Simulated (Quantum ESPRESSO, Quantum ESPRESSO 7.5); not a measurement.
# 2H-WS2, 1 layer against a metal electrode, stepped through the charge of the slab

Wanted: a table for 2H-WS2, 1 layer against a metal electrode against the charge of the slab, and what can be fitted to it.

Main program and level: Quantum ESPRESSO 7.5; plane-wave DFT, PBE, GBRV ultrasoft pseudopotentials (geometry by pw.x at PBE-D3(BJ), GBRV ultrasoft).

## 1. Starting point

The cell holds 3 atoms: 2 S and 1 W. Its edges and angles: a = 3.180 Å, b = 3.180 Å, c = 19.476 Å, α = 90.0°, β = 90.0°, γ = 120.0°. It derives from WS2. Vacuum lies along c.

Set-up: The slab is relaxed neutral under PBE-D3(BJ), then held. ESM with bc3: vacuum below and a metal electrode about 6 Å above the top atoms. Fermi-Dirac smearing of 0.004 Ry and a dense mesh. Charges are set per cell from the starting area.

Members 2, 3, 4.5, 6, 7 and 8 took the same steps and show in the table alone.

## 2. Relaxing cell and ions of the reference

What the set-up leaves free in this member is relaxed.

Contents of ref.relax.in:

```
&control
  prefix = 'ref.relax'
  outdir = './out'
  pseudo_dir = './pseudo'
  nstep = 80
  forc_conv_thr = 0.0004
  calculation = 'vc-relax'
  etot_conv_thr = 1e-06
/
&system
  ibrav = 0
  nat = 3
  ntyp = 2
  ecutwfc = 50
  ecutrho = 250
  vdw_corr = 'grimme-d3'
  dftd3_version = 4
  occupations = 'smearing'
  smearing = 'fd'
  degauss = 0.004
/
&electrons
  conv_thr = 1e-09
  mixing_beta = 0.4
  electron_maxstep = 120
  mixing_mode = 'plain'
/
&ions
/
&cell
  cell_dofree = '2Dxy'
  press_conv_thr = 0.3
/
ATOMIC_SPECIES
  S   32.0600  s_pbe_v1.4.uspp.F.UPF
  W   183.8400  w_pbe_v1.2.uspp.F.UPF
CELL_PARAMETERS angstrom
  3.18000000000000 0.00000000000000 0.00000000000000
  -1.59000000000000 2.75396078403451 0.00000000000000
  0.00000000000000 0.00000000000000 19.47562023241895
ATOMIC_POSITIONS crystal
  S   0.333333333300 0.666666666700 0.410769973153
  W   0.000000000000 0.000000000000 0.500000000000
  S   0.333333333300 0.666666666700 0.589230026847
K_POINTS automatic
  12 12 1 0 0 0
```

On the command line:

```sh
$ OMP_NUM_THREADS=1 mpirun -n 4 pw.x -nk 4 -in ref.relax.in > ref.relax.out
```

Log:

```text
Program PWSCF v.7.5 starts
[citation notice left out]

     Parallel version (MPI & OpenMP), running on       4 processor cores
     Number of MPI processes:                 4
     Threads/MPI process:                     1

     MPI processes distributed on     1 nodes
[...]
Current dimensions of program PWSCF are:
     Max number of different atomic species (ntypx) = 10
     Max number of k-points (npk) =  40000
     Max angular momentum in pseudopotentials (lmaxx) =  4
     Message from routine setup:
     using ibrav=0 with symmetry is DISCOURAGED, use correct ibrav instead

     K-points division:     npool     =       4
     Subspace diagonalization in iterative solution of the eigenvalue problem:
     a serial algorithm will be used

     G-vector sticks info
     --------------------
     sticks:   dense  smooth     PW     G-vecs:    dense   smooth      PW
     Sum         625     499    151                76817    55095    9109

     Using Slab Decomposition

     bravais-lattice index     =            0
     lattice parameter (alat)  =       6.0093  a.u.
     unit-cell volume          =    1150.9932 (a.u.)^3
     number of atoms/cell      =            3
     number of atomic types    =            2
     number of electrons       =        26.00
     number of Kohn-Sham states=           17
     kinetic-energy cutoff     =      50.0000  Ry
     charge density cutoff     =     250.0000  Ry
     scf convergence threshold =      1.0E-09
     mixing beta               =       0.4000
     number of iterations used =            8  plain     mixing
     energy convergence thresh.=      1.0E-06
     force convergence thresh. =      4.0E-04
     press convergence thresh. =      3.0E-01
     Exchange-correlation= SLA  PW   PBE  PBE
                           (   1   4   3   4   0   0   0)
     nstep                     =           80

     celldm(1)=   6.009329  celldm(2)=   0.000000  celldm(3)=   0.000000
     celldm(4)=   0.000000  celldm(5)=   0.000000  celldm(6)=   0.000000

     crystal axes: (cart. coord. in units of alat)
               a(1) = (   1.000000   0.000000   0.000000 )
               a(2) = (  -0.500000   0.866025   0.000000 )
               a(3) = (   0.000000   0.000000   6.124409 )

     reciprocal axes: (cart. coord. in units 2 pi/alat)
               b(1) = (  1.000000  0.577350 -0.000000 )
               b(2) = (  0.000000  1.154701  0.000000 )
               b(3) = (  0.000000 -0.000000  0.163281 )

     PseudoPot. # 1 for S  read from file:
     ./pseudo/s_pbe_v1.4.uspp.F.UPF
     Pseudo is Ultrasoft + core correction, Zval =  6.0
     Generated by new atomic code, or converted to UPF format
     Using radial grid of  907 points,  6 beta functions with:
                l(1) =   0
                l(2) =   0
                l(3) =   1
                l(4) =   1
                l(5) =   2
                l(6) =   2
     Q(r) pseudized with  8 coefficients,  rinner =    1.300   1.300   1.300
                                                       1.300   1.300

     PseudoPot. # 2 for W  read from file:
     ./pseudo/w_pbe_v1.2.uspp.F.UPF
     Pseudo is Ultrasoft + core correction, Zval = 14.0
     Generated by new atomic code, or converted to UPF format
     Using radial grid of  923 points,  8 beta functions with:
                l(1) =   0
                l(2) =   0
                l(3) =   0
                l(4) =   1
                l(5) =   1
                l(6) =   2
                l(7) =   2
                l(8) =   3
     Q(r) pseudized with  6 coefficients,  rinner =    1.350   1.350   1.350
                                                       1.350   1.350   1.350
                                                       1.350

     atomic species   valence    mass     pseudopotential
     S                 6.00    32.06000     S ( 1.00)
     W                14.00   183.84000     W ( 1.00)

     12 Sym. Ops. (no inversion) found

   Cartesian axes

     site n.     atom                  positions (alat units)
         1        S      tau(   1) = (  -0.0000000   0.5773503   2.5157233  )
         2        W      tau(   2) = (   0.0000000   0.0000000   3.0622044  )
         3        S      tau(   3) = (  -0.0000000   0.5773503   3.6086856  )

     --------------------------------------------
     DFT-D3 Dispersion Correction (3-body terms):
     --------------------------------------------
       Reference C6 values for interpolation:

         atom   Coordination number   C6
         S          0.000           268.01
         S          0.995           261.99
         S          1.990           251.62
         W          0.000          1628.72
         W          1.929          1086.81
         W         10.915           796.19

       Values used:

         atom   Coordination number  R0_AB[au]  C6      C8
         S          3.491            3.128    251.62  12327.25
         W          9.573            3.766    796.19 128250.55
         S          3.491            3.128    251.62  12327.25

         Molecular C6 ( Ry / a.u.^6 ) =      3588.74

     number of k points=    19  Fermi-Dirac smearing, width (Ry)=  0.0040
                       cart. coord. in units 2pi/alat
        k(    1) = (   0.0000000   0.0000000   0.0000000), wk =   0.0138889
        k(    2) = (   0.0000000   0.0962250   0.0000000), wk =   0.0833333
        k(    3) = (   0.0000000   0.1924501   0.0000000), wk =   0.0833333
        k(    4) = (   0.0000000   0.2886751   0.0000000), wk =   0.0833333
        k(    5) = (   0.0000000   0.3849002   0.0000000), wk =   0.0833333
        k(    6) = (   0.0000000   0.4811252   0.0000000), wk =   0.0833333
        k(    7) = (   0.0000000  -0.5773503   0.0000000), wk =   0.0416667
        k(    8) = (   0.0833333   0.1443376   0.0000000), wk =   0.0833333
        k(    9) = (   0.0833333   0.2405626   0.0000000), wk =   0.1666667
        k(   10) = (   0.0833333   0.3367877   0.0000000), wk =   0.1666667
[...]
k(   19) = (   0.3333333   0.5773503   0.0000000), wk =   0.0277778

     Dense  grid:    76817 G-vectors     FFT dimensions: (  32,  32, 192)

     Smooth grid:    55095 G-vectors     FFT dimensions: (  27,  27, 180)

     Estimated max dynamical RAM per process >     196.12 MB

     Estimated total dynamical RAM >     728.23 MB

     Check: negative core charge=   -0.000001

     Initial potential from superposition of free atoms

     starting charge      25.8996, renormalised to      26.0000

     negative rho (up, down):  6.138E-02 0.000E+00
     Starting wfcs are   21 randomized atomic wfcs

[...]
atom    3 type  1   force =     0.00000000    0.00000000   -0.07185973

     Total force =     0.101625     Total SCF correction =     0.000072

     Computing stress (Cartesian axis) and pressure

     negative rho (up, down):  6.682E-02 0.000E+00
          total   stress  (Ry/bohr**3)                   (kbar)     P=      -33.27
  -0.00013628   0.00000000   0.00000000          -20.05        0.00        0.00
   0.00000000  -0.00013628   0.00000000            0.00      -20.05        0.00
  -0.00000000   0.00000000  -0.00040584           -0.00        0.00      -59.70

     Energy error            =      2.1E-02 Ry
     Gradient error          =      7.2E-02 Ry/Bohr
     Cell gradient error     =      2.0E+01 kbar

     number of scf cycles    =   2
     number of bfgs steps    =   1

     enthalpy           old  =    -207.5514203016 Ry
     enthalpy           new  =    -207.5719621571 Ry

     CASE: enthalpy          _new < enthalpy          _old

     new trust radius        =       0.1138989441 bohr
     new conv_thr            =       0.0000000010 Ry

     new unit-cell volume =   1126.08655 a.u.^3 (   166.86881 Ang^3 )
     density =      2.46749 g/cm^3

CELL_PARAMETERS (angstrom)
   3.145405352   0.000000000   0.000000000
  -1.572702676   2.724000940   0.000000000
   0.000000000   0.000000000  19.475620232

ATOMIC_POSITIONS (crystal)
S                0.3333333333        0.6666666667        0.4166781861
W                0.0000000000        0.0000000000        0.5000000000
S                0.3333333333        0.6666666667        0.5833218139

[...]
NEW-OLD atomic charge density approx. for the potential
     New effective cutoffs (rho, wfc):  255.50   51.09

     Check: negative core charge=   -0.000001

     negative rho (up, down):  6.698E-02 0.000E+00

     total cpu time spent up to now is       80.0 secs

     per-process dynamical memory:    86.0 Mb

     Self-consistent Calculation

     iteration #  1     ecut=    50.00 Ry     beta= 0.40
     Davidson diagonalization with overlap
     ethr =  1.00E-06,  avg # of iterations =  9.9

     negative rho (up, down):  6.700E-02 0.000E+00

     total cpu time spent up to now is       85.1 secs

     total energy              =    -207.58359597 Ry
     estimated scf accuracy    <       0.00312811 Ry

[...]
iteration # 11     ecut=    50.00 Ry     beta= 0.40
[...]
negative rho (up, down):  6.699E-02 0.000E+00

[...]
End of self-consistent calculation

[...]
the Fermi energy is     0.6127 ev

!    total energy              =    -207.58472948 Ry
     estimated scf accuracy    <          9.6E-10 Ry
     smearing contrib. (-TS)   =      -0.00000000 Ry
     internal energy E=F+TS    =    -207.58472948 Ry

     The total energy is F=E-TS. E is the sum of the following terms:
     one-electron contribution =   -1075.23060433 Ry
     hartree contribution      =     537.59905068 Ry
     xc contribution           =     -58.15735617 Ry
     ewald contribution        =     388.27167699 Ry
     DFT-D3 Dispersion         =      -0.06749665 Ry

     convergence has been achieved in  11 iterations

     negative rho (up, down):  6.699E-02 0.000E+00

     Forces acting on atoms (cartesian axes, Ry/au):

     atom    1 type  1   force =     0.00000000    0.00000000    0.02982170
     atom    2 type  2   force =    -0.00000000   -0.00000000    0.00000000
     atom    3 type  1   force =     0.00000000    0.00000000   -0.02982170

     Total force =     0.042174     Total SCF correction =     0.000108

     Computing stress (Cartesian axis) and pressure

     negative rho (up, down):  6.699E-02 0.000E+00
          total   stress  (Ry/bohr**3)                   (kbar)     P=      -10.82
  -0.00002717  -0.00000000   0.00000000           -4.00       -0.00        0.00
  -0.00000000  -0.00002717   0.00000000           -0.00       -4.00        0.00
   0.00000000  -0.00000000  -0.00016641            0.00       -0.00      -24.48

     Energy error            =      1.3E-02 Ry
     Gradient error          =      3.0E-02 Ry/Bohr
     Cell gradient error     =      4.0E+00 kbar

     number of scf cycles    =   3
     number of bfgs steps    =   2

     enthalpy           old  =    -207.5719621571 Ry
     enthalpy           new  =    -207.5847294819 Ry

     CASE: enthalpy          _new < enthalpy          _old

     new trust radius        =       0.0774798285 bohr
     new conv_thr            =       0.0000000007 Ry

     new unit-cell volume =   1120.52726 a.u.^3 (   166.04501 Ang^3 )
     density =      2.47973 g/cm^3

CELL_PARAMETERS (angstrom)
   3.137631588   0.000000000   0.000000000
  -1.568815794   2.717268663   0.000000000
   0.000000000   0.000000000  19.475620232

ATOMIC_POSITIONS (crystal)
S                0.3333333333        0.6666666667        0.4187834110
W               -0.0000000000       -0.0000000000        0.5000000000
S                0.3333333333        0.6666666667        0.5812165890

[...]
NEW-OLD atomic charge density approx. for the potential
     New effective cutoffs (rho, wfc):  256.76   51.35

     Check: negative core charge=   -0.000001

     negative rho (up, down):  6.703E-02 0.000E+00

     total cpu time spent up to now is      117.1 secs

     per-process dynamical memory:    86.0 Mb

[...]
!    total energy              =    -207.58682167 Ry
[...]
Total force =     0.003760     Total SCF correction =     0.000001
[...]
number of bfgs steps    =   3
[...]
new trust radius        =       0.0086982028 bohr
[...]
!    total energy              =    -207.58695458 Ry
[...]
Total force =     0.002094     Total SCF correction =     0.000022
[...]
number of bfgs steps    =   4
[...]
new trust radius        =       0.0147880883 bohr
[...]
!    total energy              =    -207.58708243 Ry
[...]
Total force =     0.004580     Total SCF correction =     0.000015
[...]
number of bfgs steps    =   5
[...]
new trust radius        =       0.0187166226 bohr
[...]
!    total energy              =    -207.58717898 Ry
[...]
Total force =     0.003311     Total SCF correction =     0.000004
[...]
number of bfgs steps    =   6
[...]
new trust radius        =       0.0056976881 bohr
[...]
!    total energy              =    -207.58719455 Ry
[...]
Total force =     0.000929     Total SCF correction =     0.000003
[...]
number of bfgs steps    =   7
[...]
new trust radius        =       0.0014187043 bohr
[...]
!    total energy              =    -207.58719562 Ry
[...]
Total force =     0.000074     Total SCF correction =     0.000004
[...]
number of bfgs steps    =   8
[...]
new trust radius        =       0.0002490444 bohr
[...]
!    total energy              =    -207.58719564 Ry
[...]
Total force =     0.000001     Total SCF correction =     0.000002
[...]
Self-consistent Calculation

     iteration #  1     ecut=    50.00 Ry     beta= 0.40
     Davidson diagonalization with overlap
     ethr =  1.00E-06,  avg # of iterations = 14.6

     negative rho (up, down):  6.323E-02 0.000E+00

     total cpu time spent up to now is      316.8 secs

     total energy              =    -207.57303386 Ry
     estimated scf accuracy    <       0.10748437 Ry

[...]
iteration #  7     ecut=    50.00 Ry     beta= 0.40
[...]
[key lines of the parts left out:]
total energy              =    -207.58713372 Ry
the Fermi energy is     0.5782 ev
convergence has been achieved in   6 iterations
```

Run time: 6.1 min. Hardware: 4 MPI ranks of Intel Xeon at 2.70GHz, shared host; peak memory 0.94 GiB.

Step by step:

```csv
step,energy less that of the first step (eV),largest force (eV/Å),volume (Å³)
1,0.0000,2.6622,170.56
2,-0.2795,1.8476,168.69
3,-0.4532,0.7667,166.87
4,-0.4817,0.0684,166.05
5,-0.4835,0.0381,166.48
6,-0.4852,0.0833,167.21
7,-0.4865,0.0602,168.15
8,-0.4867,0.0169,168.39
9,-0.4867,0.0013,168.38
10,-0.4867,0.0000,168.37
11,-0.4861,0.0001,168.37
```

```csv
cell as run,before,after,change
a (Å),3.180,3.160,-0.6 %
b (Å),3.180,3.160,-0.6 %
```

The atoms that moved most (Å, along periodic axes as changes of fractional coordinates times the final cell, across vacuum about the mean position):

```csv
atom,dx,dy,dz,length
S3,0.000,0.000,-0.161,0.161
S1,0.000,0.000,0.161,0.161
```

Final coordinates:

```xyz
3
Lattice="3.1595 0.0000 0.0000 -1.5798 2.7362 0.0000 0.0000 0.0000 19.4756" Properties=species:S:1:pos:R:3
S     0.0000    1.8241    8.1606
W     0.0000    0.0000    9.7378
S     0.0000    1.8241   11.3150
```

 The last row is no step: it is a fresh SCF in the final cell with a new plane-wave basis, +1 meV from the row before.

Read from the output:

| Quantity | Value |
| --- | --- |
| free energy | -2824.3670 eV |
| Fermi energy | 0.5781 eV |

(Continued in part 2 of 2.)

[Logs are printed without paths, hosts, clocks, repeated set-up lines and the standing remarks that a program may print on its own settings, such as how far it seeks lower states.]

[Hosts, paths, dates, database ids (printed as entryN), source tags and the programs' standing remarks are cut or masked in the printed files.]

[Maps of the electrostatic potential energy from the unnamed code leave out the sawtooth potential of an applied field or a dipole correction, so their vacuum need not be flat; planar profiles and work functions include it.]
